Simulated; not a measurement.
# C36O8 slab: relaxing the atoms and single point

Aim: for C36O8 slab, 2 runs in a chain (relaxing the atoms and single point).

Computed with an electronic-structure code (DFT PBE, scalar-relativistic, plane waves, PAW, and further levels as typed in the inputs, unless a step's input says otherwise).

## Step 1: The starting structure

The structure is orthorhombic, space group Pmm2 (No. 25). Conventional cell: a = 2.522 Å, b = 2.522 Å, c = 24.104 Å, α = 90.00°, β = 90.00°, γ = 90.00°. Around O (site symmetry mm2) lie 2 C at 1.47 Å. Around C (site symmetry mm2) lie 2 O at 1.47 Å and 2 C at 1.54 Å. Around C (site symmetry mm2) lie 4 C at 1.54 Å. Only part of the 11 independent sites is listed.

As a file:

```xyz
44
Lattice="5.0445 0.0000 0.0000 0.0000 5.0445 0.0000 0.0000 0.0000 24.1040" Properties=species:S:1:pos:R:3 pbc="T T T"
O     0.0000    1.2611    7.5000
O     0.0000    3.7834    7.5000
O     2.5222    1.2611    7.5000
O     2.5222    3.7834    7.5000
C     0.0000    0.0000    8.2500
C     0.0000    2.5222    8.2500
C     2.5222    0.0000    8.2500
C     2.5222    2.5222    8.2500
C     1.2611    0.0000    9.1418
C     1.2611    2.5222    9.1418
C     3.7834    0.0000    9.1418
C     3.7834    2.5222    9.1418
C     1.2611    1.2611   10.0335
C     1.2611    3.7834   10.0335
C     3.7834    1.2611   10.0335
C     3.7834    3.7834   10.0335
C     0.0000    1.2611   10.9252
C     0.0000    3.7834   10.9252
C     2.5222    1.2611   10.9252
C     2.5222    3.7834   10.9252
C     0.0000    0.0000   11.8170
C     0.0000    2.5222   11.8170
C     2.5222    0.0000   11.8170
C     2.5222    2.5222   11.8170
C     1.2611    0.0000   12.7087
C     1.2611    2.5222   12.7087
C     3.7834    0.0000   12.7087
C     3.7834    2.5222   12.7087
C     1.2611    1.2611   13.6005
C     1.2611    3.7834   13.6005
C     3.7834    1.2611   13.6005
C     3.7834    3.7834   13.6005
C     0.0000    1.2611   14.4923
C     0.0000    3.7834   14.4923
C     2.5222    1.2611   14.4923
C     2.5222    3.7834   14.4923
C     0.0000    0.0000   15.3840
C     0.0000    2.5222   15.3840
C     2.5222    0.0000   15.3840
C     2.5222    2.5222   15.3840
O     0.0000    0.0000   16.6040
O     0.0000    2.5222   16.6040
O     2.5222    0.0000   16.6040
O     2.5222    2.5222   16.6040
```

## Step 2: Relaxing the atoms: C36O8 slab, no spin

The input, input.yaml:

```yaml
crystal:
  lattice:
    - [5.044499777, 0.0, 0.0]
    - [0.0, 5.044499777, 0.0]
    - [0.0, 0.0, 24.104]
  atoms:
    - { symbol: O, position: [0.0, 0.25, 0.3111516761] }
    - { symbol: O, position: [0.0, 0.75, 0.3111516761] }
    - { symbol: O, position: [0.5, 0.25, 0.3111516761] }
    - { symbol: O, position: [0.5, 0.75, 0.3111516761] }
    - { symbol: C, position: [0.0, 0.0, 0.3422668437] }
    - { symbol: C, position: [0.0, 0.5, 0.3422668437] }
    - { symbol: C, position: [0.5, 0.0, 0.3422668437] }
    - { symbol: C, position: [0.5, 0.5, 0.3422668437] }
    - { symbol: C, position: [0.25, 0.0, 0.379262778] }
    - { symbol: C, position: [0.25, 0.5, 0.379262778] }
    - { symbol: C, position: [0.75, 0.0, 0.379262778] }
    - { symbol: C, position: [0.75, 0.5, 0.379262778] }
    - { symbol: C, position: [0.25, 0.25, 0.4162587122] }
    - { symbol: C, position: [0.25, 0.75, 0.4162587122] }
    - { symbol: C, position: [0.75, 0.25, 0.4162587122] }
    - { symbol: C, position: [0.75, 0.75, 0.4162587122] }
    - { symbol: C, position: [0.0, 0.25, 0.4532546465] }
    - { symbol: C, position: [0.0, 0.75, 0.4532546465] }
    - { symbol: C, position: [0.5, 0.25, 0.4532546465] }
    - { symbol: C, position: [0.5, 0.75, 0.4532546465] }
    - { symbol: C, position: [0.0, 0.0, 0.4902505808] }
    - { symbol: C, position: [0.0, 0.5, 0.4902505808] }
    - { symbol: C, position: [0.5, 0.0, 0.4902505808] }
    - { symbol: C, position: [0.5, 0.5, 0.4902505808] }
    - { symbol: C, position: [0.25, 0.0, 0.5272465151] }
    - { symbol: C, position: [0.25, 0.5, 0.5272465151] }
    - { symbol: C, position: [0.75, 0.0, 0.5272465151] }
    - { symbol: C, position: [0.75, 0.5, 0.5272465151] }
    - { symbol: C, position: [0.25, 0.25, 0.5642424494] }
    - { symbol: C, position: [0.25, 0.75, 0.5642424494] }
    - { symbol: C, position: [0.75, 0.25, 0.5642424494] }
    - { symbol: C, position: [0.75, 0.75, 0.5642424494] }
    - { symbol: C, position: [0.0, 0.25, 0.6012383837] }
    - { symbol: C, position: [0.0, 0.75, 0.6012383837] }
    - { symbol: C, position: [0.5, 0.25, 0.6012383837] }
    - { symbol: C, position: [0.5, 0.75, 0.6012383837] }
    - { symbol: C, position: [0.0, 0.0, 0.638234318] }
    - { symbol: C, position: [0.0, 0.5, 0.638234318] }
    - { symbol: C, position: [0.5, 0.0, 0.638234318] }
    - { symbol: C, position: [0.5, 0.5, 0.638234318] }
    - { symbol: O, position: [0.0, 0.0, 0.6888483239] }
    - { symbol: O, position: [0.0, 0.5, 0.6888483239] }
    - { symbol: O, position: [0.5, 0.0, 0.6888483239] }
    - { symbol: O, position: [0.5, 0.5, 0.6888483239] }
scf:
  occupations: { method: gaussian, width: 0.05 }
output:
  forces: true
  stress: false
  write_density: true
  write_potential: true
  elf: true
  volumetric_format: npy
kpoints:
  mp_grid: { grid: [4, 4, 1] }
efield:
  axis: 3
  dipole_correction: true
hamiltonian:
  xc: pbe
relax:
  f_tol: 0.03
  max_steps: 120
```

Started as:

```bash
$ dft run input.yaml --threads 8 --pin off --max-ram 23552MiB --backend cpu --events-out ev --progress --plain --runs-dir out
```

Standard output:

```text
Warning: RAYON_NUM_THREADS=8 ignored (pool sized by the plan → 8); use --threads N
Engine: dft, x86_64-unknown-linux-gnu
Pseudopotentials: kind: paw
Pseudopotential: O, paw, valence charge 6, recommended cutoff 420 eV (normal), O.paw
Pseudopotential: C, paw, valence charge 4, recommended cutoff 420 eV (normal), C.paw
Functional definition: PBE
  parameter kappa = 0.804
  parameter beta = 0.06672455060314922
  exchange = pbe_x(kappa = kappa, mu = beta*pi^2/3)
  correlation = pbe_c(beta = beta)
Crystal: 44 atoms, lattice volume = 613.374 Å³
Basis set: ecut = 420 eV, 11997 PW (Γ), exchange–correlation on 72×72×324 points (8 copies of the dense FFT grid, shifted against one another)
Bands: 140, of which v1, the nominal top of the filled ones, is band 96 counted from 1 (95 counted from 0)
Symmetry: 16 space group operations
Space group: Pmm2 (ITA 25), of the structure as read, at distance tolerance 8.5e-5 Å
k-points: 9 of 16
Non-local potential: O, projectors of the file, l = 0: 2, l = 1: 2, l = 2: 1
Non-local potential: C, projectors of the file, l = 0: 2, l = 1: 2, l = 2: 1
PAW form: soft (Blöchl's): semilocal exchange-correlation on the pseudo side does not see the compensation charge
PAW one-centre angular grid: O, 110 points (default); XC on 64 Gauss nodes
PAW one-centre angular grid: C, 110 points (default); XC on 64 Gauss nodes
Initial density: superposition of atomic densities (neutral atoms: chi_scale 0, normalization atom), corrected by the library's trained network
Initial wavefunctions: pseudopotential atomic-orbital guess
Functional: x = pbe(κ = 0.804, μ = 0.2195149727645171), c = pbe(β = 0.06672455060314922)
SCF iter   1: F=—  HF=-13552.122522 eV  |F-HF|=—  |Δ(HF+E_count)|=         —  Δρ=1.28e-2  dr2=3.19e0  ethr=1.77e-3  p=-0.120 e·Å  D=-3.53e-2 V/Å  ΔV_dip=0.85 eV  dr2_dipole=8.28e-2  V_vac-E_F(+/−)=7.13/6.28 eV  ⟨swp⟩=7.0  Hψ=6420  notcnv=0  defer=233
efield: sawtooth ramp at fractional position 0.9500 (placed from the atoms, in the widest stretch of the axis that holds none; the zero of the levels goes with the place), width 0.1000; the density the first Hamiltonian is built on has a dipole p = -0.120 e·Å; the dipole correction subtracts the counter field D = -3.53e-2 V/Å, which shifts the + side's vacuum level by +0.85 eV against the − side's; the planar-averaged density in the ramp window peaks in size at 1.7e-4 e/Å³
preconditioner: auto → LDOS  [insulator: Δε(μ)=0.120 eV  Ē_g=16.463 eV  σ=0.050 eV  W_gap=0.91  n_scr=120 (ndim 8)  ℏωp=20.8 eV  f_vac=0.524  D(μ)=0.90/eV (n_scr^D=2)  ε∞_Penn≈2.6  β→1.0]
SCF iter   2: F=—  HF=-13552.320429 eV  |F-HF|=—  |Δ(HF+E_count)|=   1.98e-1  Δρ=1.68e-2  dr2=5.80e0  ethr=1.66e-3  p=-0.016 e·Å  D=-4.82e-3 V/Å  ΔV_dip=0.12 eV  dr2_dipole=1.52e0  V_vac-E_F(+/−)=7.74/7.63 eV  ⟨swp⟩=3.0  Hψ=2187  notcnv=0  defer=347
SCF iter   3: F=—  HF=-13551.631417 eV  |F-HF|=—  |Δ(HF+E_count)|=   6.89e-1  Δρ=4.96e-3  dr2=2.70e-1  ethr=1.66e-3  p=-0.103 e·Å  D=-3.05e-2 V/Å  ΔV_dip=0.74 eV  dr2_dipole=7.20e-2  V_vac-E_F(+/−)=7.66/6.92 eV  ⟨swp⟩=2.0  Hψ=1632  notcnv=0  defer=343
SCF iter   4: F=—  HF=-13551.614445 eV  |F-HF|=—  |Δ(HF+E_count)|=   1.70e-2  Δρ=2.25e-3  dr2=1.33e-1  ethr=1.41e-4  p=-0.139 e·Å  D=-4.09e-2 V/Å  ΔV_dip=0.99 eV  dr2_dipole=5.45e-2  V_vac-E_F(+/−)=7.64/6.65 eV  ⟨swp⟩=2.1  Hψ=2175  notcnv=0  defer=343
SCF iter   5: F=—  HF=-13551.607471 eV  |F-HF|=—  |Δ(HF+E_count)|=   6.97e-3  Δρ=1.40e-3  dr2=6.90e-2  ethr=6.93e-5  p=-0.142 e·Å  D=-4.18e-2 V/Å  ΔV_dip=1.01 eV  dr2_dipole=3.86e-2  V_vac-E_F(+/−)=7.67/6.66 eV  ⟨swp⟩=1.9  Hψ=1435  notcnv=0  defer=343
SCF iter   6: F=—  HF=-13551.603331 eV  |F-HF|=—  |Δ(HF+E_count)|=   4.14e-3  Δρ=1.37e-3  dr2=4.68e-2  ethr=3.59e-5  p=-0.157 e·Å  D=-4.63e-2 V/Å  ΔV_dip=1.12 eV  dr2_dipole=2.51e-2  V_vac-E_F(+/−)=7.67/6.55 eV  ⟨swp⟩=2.0  Hψ=1401  notcnv=0  defer=343
[... 64 lines left out ...]
  atom  23  C     -0.00000000     0.00000000     0.00146213
  atom  24  C      0.00000000     0.00000000     0.00146213
  atom  25  C      0.00000000    -0.00000000     0.00059359
  atom  26  C      0.00000000    -0.00000000     0.00059359
  atom  27  C      0.00000000     0.00000000     0.00059359
  atom  28  C      0.00000000     0.00000000     0.00059359
  atom  29  C      0.00000000     0.00000000    -0.00106113
  atom  30  C      0.00000000     0.00000000    -0.00106113
  atom  31  C     -0.00000000    -0.00000000    -0.00106113
  atom  32  C     -0.00000000     0.00000000    -0.00106113
  atom  33  C      0.00000000     0.00000000    -0.00029547
  atom  34  C     -0.00000000     0.00000000    -0.00029547
  atom  35  C     -0.00000000    -0.00000000    -0.00029547
  atom  36  C      0.00000000     0.00000000    -0.00029547
  atom  37  C     -0.00000000     0.00000000    -0.00062009
  atom  38  C     -0.00000000     0.00000000    -0.00062009
  atom  39  C      0.00000000    -0.00000000    -0.00062009
  atom  40  C      0.00000000     0.00000000    -0.00062009
  atom  41  O     -0.00000000    -0.00000000     0.00116188
  atom  42  O      0.00000000    -0.00000000     0.00116188
  atom  43  O     -0.00000000     0.00000000     0.00116188
  atom  44  O     -0.00000000     0.00000000     0.00116188
  max |Σ_I F_I| component: 6.33e-5 eV/Å
--- Band table (eV; the first three rows and the last of 9) ---
[... 4 lines left out ...]
--- Relaxed structure (4 steps of the walk, 4 accepted, 0 SCFs on fresh bases) ---
  F+E_penalty+E_count = -13551.96532726 eV   max|allowed force component| = 4.119e-3 eV/Å
  atoms:
    - { symbol: O, position: [-1.4642441024090557e-36, 0.25, 0.3091157872597439] }
    - { symbol: O, position: [-1.4642441024090557e-36, 0.75, 0.3091157872597439] }
    - { symbol: O, position: [0.5, 0.25, 0.3091157872597439] }
    - { symbol: O, position: [0.5, 0.75, 0.3091157872597439] }
    - { symbol: C, position: [2.716986278914581e-35, -1.7393688728353538e-87, 0.34295546236110946] }
    - { symbol: C, position: [8.080458194775899e-36, 0.5, 0.34295546236110946] }
    - { symbol: C, position: [0.5, -1.7393688728353538e-87, 0.34295546236110946] }
    - { symbol: C, position: [0.5, 0.5, 0.34295546236110946] }
    - { symbol: C, position: [0.25, 1.1016002861290577e-86, 0.3792787008246446] }
    - { symbol: C, position: [0.25, 0.5, 0.3792787008246446] }
    - { symbol: C, position: [0.75, 1.1016002861290577e-86, 0.3792787008246446] }
    - { symbol: C, position: [0.75, 0.5, 0.3792787008246446] }
    - { symbol: C, position: [0.25, 0.25, 0.4164374414668657] }
    - { symbol: C, position: [0.25, 0.75, 0.4164374414668657] }
    - { symbol: C, position: [0.75, 0.25, 0.4164374414668657] }
    - { symbol: C, position: [0.75, 0.75, 0.4164374414668657] }
    - { symbol: C, position: [-1.4642441024090557e-36, 0.25, 0.4535007687638003] }
    - { symbol: C, position: [-1.4642441024090557e-36, 0.75, 0.4535007687638003] }
    - { symbol: C, position: [0.5, 0.25, 0.4535007687638003] }
    - { symbol: C, position: [0.5, 0.75, 0.4535007687638003] }
    - { symbol: C, position: [-1.4642441024090557e-36, -1.7393688728353538e-87, 0.49054099199023693] }
    - { symbol: C, position: [-1.4642441024090557e-36, 0.5, 0.49054099199023693] }
    - { symbol: C, position: [0.5, -1.7393688728353538e-87, 0.49054099199023693] }
    - { symbol: C, position: [0.5, 0.5, 0.49054099199023693] }
    - { symbol: C, position: [0.25, -1.7393688728353538e-87, 0.5276210501807417] }
    - { symbol: C, position: [0.25, 0.5, 0.5276210501807417] }
    - { symbol: C, position: [0.75, -1.7393688728353538e-87, 0.5276210501807417] }
    - { symbol: C, position: [0.75, 0.5, 0.5276210501807417] }
    - { symbol: C, position: [0.25, 0.25, 0.5645947476746104] }
    - { symbol: C, position: [0.25, 0.75, 0.5645947476746104] }
    - { symbol: C, position: [0.75, 0.25, 0.5645947476746104] }
    - { symbol: C, position: [0.75, 0.75, 0.5645947476746103] }
    - { symbol: C, position: [-1.1008946399594009e-35, 0.25, 0.6020260762207873] }
    - { symbol: C, position: [-1.1008946399594009e-35, 0.75, 0.6020260762207873] }
    - { symbol: C, position: [0.5, 0.25, 0.6020260762207873] }
    - { symbol: C, position: [0.5, 0.75, 0.6020260762207873] }
    - { symbol: C, position: [-1.1008946399594009e-35, -1.7393688728353538e-87, 0.6383465980965926] }
    - { symbol: C, position: [8.080458194775899e-36, 0.5, 0.6383465980965926] }
    - { symbol: C, position: [0.5, -1.7393688728353538e-87, 0.6383465980965926] }
    - { symbol: C, position: [0.5, 0.5, 0.6383465980965926] }
    - { symbol: O, position: [1.2852809343368379e-35, -1.7393688728353538e-87, 0.6878376025608677] }
    - { symbol: O, position: [-1.5781297548186487e-35, 0.5, 0.6878376025608677] }
    - { symbol: O, position: [0.5, -1.7393688728353538e-87, 0.6878376025608677] }
    - { symbol: O, position: [0.5, 0.5, 0.6878376025608677] }
```

Run time: 48 s. Hardware: 8 threads of Intel Xeon at 2.70GHz, shared host; peak memory 3.4 GiB.

Step by step:

```
step  E - E(step 1) (eV/cell)  largest force component (eV/Å)
   1                   0.0000                          2.1121
   2                  -0.3169                          0.8712
   3                  -0.3719                          0.1038
   4                  -0.3725                          0.0041
```

Step 1 is the start.

A dipole layer in the vacuum cancels the field that periodic copies would set up if the slab's two faces differ.

Density in a lattice plane of the grid's cell (edges 5.04 and 24.10 Å, at 0.000 of the third edge), which holds O and C.

Values in e/Å³, 12 rows by 6 columns:
```
0.00 0.00 0.00 0.00 0.00 0.00
0.00 0.00 0.00 0.00 0.00 0.00
0.02 0.01 0.01 0.02 0.01 0.01
4.16 0.44 0.44 4.16 0.44 0.44
0.16 0.97 0.97 0.16 0.97 0.97
1.76 0.54 0.54 1.76 0.54 0.54
0.09 0.38 0.38 0.09 0.38 0.38
1.44 1.58 1.58 1.44 1.58 1.58
0.01 0.02 0.02 0.01 0.02 0.02
0.00 0.00 0.00 0.00 0.00 0.00
0.00 0.00 0.00 0.00 0.00 0.00
0.00 0.00 0.00 0.00 0.00 0.00
```
Columns run along the first of these edges and rows up along the second, over one cell in 6 and 12 even steps from the bottom left corner. Atoms in the plane (fractional): O at (0.25, 0.31), O at (0.75, 0.31), C at (1.00, 0.34), C at (0.50, 0.34), C at (0.25, 0.45), C at (0.75, 0.45), C at (1.00, 0.49), C at (0.50, 0.49), C at (0.25, 0.60), C at (0.75, 0.60), C at (1.00, 0.64), C at (0.50, 0.64), O at (1.00, 0.69), O at (0.50, 0.69).

ELF in the same plane.

Ten even steps from '0' (0.00) to '9' (0.73):
```
000000
000000
000000
000000
300300
999999
544544
477477
011011
266266
566566
000000
155155
199199
033033
000000
000000
000000
000000
000000
```
Columns run along the first of these edges and rows up along the second, over one cell in 6 and 20 even steps from the bottom left corner. Atoms in the plane (fractional): O at (0.25, 0.31), O at (0.75, 0.31), C at (1.00, 0.34), C at (0.50, 0.34), C at (0.25, 0.45), C at (0.75, 0.45), C at (1.00, 0.49), C at (0.50, 0.49), C at (0.25, 0.60), C at (0.75, 0.60), C at (1.00, 0.64), C at (0.50, 0.64), O at (1.00, 0.69), O at (0.50, 0.69).

Both are smooth fields of the valence electrons: close to the nuclei they are not physical.

The highest ELF values outside the cores: 0.95 on the C–C line, 0.8 Å from C; 0.92 beside O, off the lines to its neighbours, 0.5 Å from O; 0.85 on the C–O line, 0.5 Å from C.

## Step 3: Single point: HSE06, mesh 3×3×1

It takes the final geometry of step 2.

The input, input.yaml:

```yaml
crystal:
  lattice:
    - [5.044499777, 0.0, 0.0]
    - [0.0, 5.044499777, 0.0]
    - [0.0, 0.0, 24.104]
  atoms:
    - { symbol: O, position: [0.0, 0.25, 0.3091157873] }
    - { symbol: O, position: [0.0, 0.75, 0.3091157873] }
    - { symbol: O, position: [0.5, 0.25, 0.3091157873] }
    - { symbol: O, position: [0.5, 0.75, 0.3091157873] }
    - { symbol: C, position: [0.0, 0.0, 0.3429554624] }
    - { symbol: C, position: [0.0, 0.5, 0.3429554624] }
    - { symbol: C, position: [0.5, 0.0, 0.3429554624] }
    - { symbol: C, position: [0.5, 0.5, 0.3429554624] }
    - { symbol: C, position: [0.25, 0.0, 0.3792787008] }
    - { symbol: C, position: [0.25, 0.5, 0.3792787008] }
    - { symbol: C, position: [0.75, 0.0, 0.3792787008] }
    - { symbol: C, position: [0.75, 0.5, 0.3792787008] }
    - { symbol: C, position: [0.25, 0.25, 0.4164374415] }
    - { symbol: C, position: [0.25, 0.75, 0.4164374415] }
    - { symbol: C, position: [0.75, 0.25, 0.4164374415] }
    - { symbol: C, position: [0.75, 0.75, 0.4164374415] }
    - { symbol: C, position: [0.0, 0.25, 0.4535007688] }
    - { symbol: C, position: [0.0, 0.75, 0.4535007688] }
    - { symbol: C, position: [0.5, 0.25, 0.4535007688] }
    - { symbol: C, position: [0.5, 0.75, 0.4535007688] }
    - { symbol: C, position: [0.0, 0.0, 0.490540992] }
    - { symbol: C, position: [0.0, 0.5, 0.490540992] }
    - { symbol: C, position: [0.5, 0.0, 0.490540992] }
    - { symbol: C, position: [0.5, 0.5, 0.490540992] }
    - { symbol: C, position: [0.25, 0.0, 0.5276210502] }
    - { symbol: C, position: [0.25, 0.5, 0.5276210502] }
    - { symbol: C, position: [0.75, 0.0, 0.5276210502] }
    - { symbol: C, position: [0.75, 0.5, 0.5276210502] }
    - { symbol: C, position: [0.25, 0.25, 0.5645947477] }
    - { symbol: C, position: [0.25, 0.75, 0.5645947477] }
    - { symbol: C, position: [0.75, 0.25, 0.5645947477] }
    - { symbol: C, position: [0.75, 0.75, 0.5645947477] }
    - { symbol: C, position: [0.0, 0.25, 0.6020260762] }
    - { symbol: C, position: [0.0, 0.75, 0.6020260762] }
    - { symbol: C, position: [0.5, 0.25, 0.6020260762] }
    - { symbol: C, position: [0.5, 0.75, 0.6020260762] }
    - { symbol: C, position: [0.0, 0.0, 0.6383465981] }
    - { symbol: C, position: [0.0, 0.5, 0.6383465981] }
    - { symbol: C, position: [0.5, 0.0, 0.6383465981] }
    - { symbol: C, position: [0.5, 0.5, 0.6383465981] }
    - { symbol: O, position: [0.0, 0.0, 0.6878376026] }
    - { symbol: O, position: [0.0, 0.5, 0.6878376026] }
    - { symbol: O, position: [0.5, 0.0, 0.6878376026] }
    - { symbol: O, position: [0.5, 0.5, 0.6878376026] }
scf:
  occupations: { method: gaussian, width: 0.05 }
output: {}
kpoints:
  mp_grid: { grid: [3, 3, 1] }
efield:
  axis: 3
  dipole_correction: true
hamiltonian:
  xc: hse06
```

Started as:

```bash
$ dft run input.yaml --threads 8 --pin off --max-ram 23552MiB --backend cpu --events-out ev --progress --plain --runs-dir out
```

Standard output, shortened:

```text
Warning: RAYON_NUM_THREADS=8 ignored (pool sized by the plan → 8); use --threads N
[...]
[... 3 set-up lines as earlier in the session ...]
Functional definition: HSE06
[...]
Crystal: 44 atoms, lattice volume = 613.374 Å³
Basis set: ecut = 420 eV, 11997 PW (Γ)
Bands: 140, of which v1, the nominal top of the filled ones, is band 96 counted from 1 (95 counted from 0)
[... 2 set-up lines as earlier in the session ...]
k-points: 4 of 9
[...]
SCF iter   1: F=—  HF=-13552.355447 eV  |F-HF|=—  |Δ(HF+E_count)|=         —  Δρ=1.18e-2  dr2=2.66e0  ethr=1.77e-3  p=-0.035 e·Å  D=-1.04e-2 V/Å  ΔV_dip=0.25 eV  dr2_dipole=8.99e-2  V_vac-E_F(+/−)=7.02/6.77 eV  ⟨swp⟩=13.0  Hψ=3436  notcnv=0  reapply=3
[...]
hybrid outer 2: dexx = +3.106e-6 eV, tail = 9.97e-8 eV, Δε = 1.85e-3 eV (about 4.31e-5 eV left of the loop's levels)
hybrid SCF converged: 2 outer / 15 inner (+12 warm-up), last move |dexx| = 3.11e-6 eV, tail = 9.97e-8 eV
Stability not checked: this state was not tested for a lower state beside it, because the functional holds exact exchange (a hybrid, or Hartree-Fock), whose exchange loop this test does not read (fock_operator; see scf.lower_state_search)
Free energy (F): -13551.412033 eV
Frozen-core exchange: fock
[...]
E sigma→0 (E₀):  -13551.412033 eV
Fermi energy:    1.175248 eV
Dipole field:    D = -0.047943 V/Å  (p = -0.162513 e·Å, saw-weighted, corrected)
Work function:   Φ+ = 8.0424 eV   Φ− = 6.8867 eV
Levels:          The Fermi level and band energies are counted from a zero that moves with the ramp; work functions are not
[...]
--- Band table (eV) ---
[...]
  guard bands above this table: 43 of the run's 140 bands. The solve was not asked for them (output.publish_guard_bands: true or output.eigenvalues: true publishes all)
```

Wall time 1.9 min (8 threads of Intel Xeon at 2.70GHz, shared host); peak memory 7.6 GiB.

## Step 4: Summary of results

```
step  level  k mesh  energy (eV)  gap on the mesh (eV)     time
   2    PBE   4×4×1   -13551.965                  0.15     48 s
   3  HSE06   3×3×1   -13551.412                  1.79  1.9 min
```

Totals of different systems or levels have different zeros; only balanced differences at one level mean anything.

The rows set the runs side by side; convergence of the settings was not tested in this session.
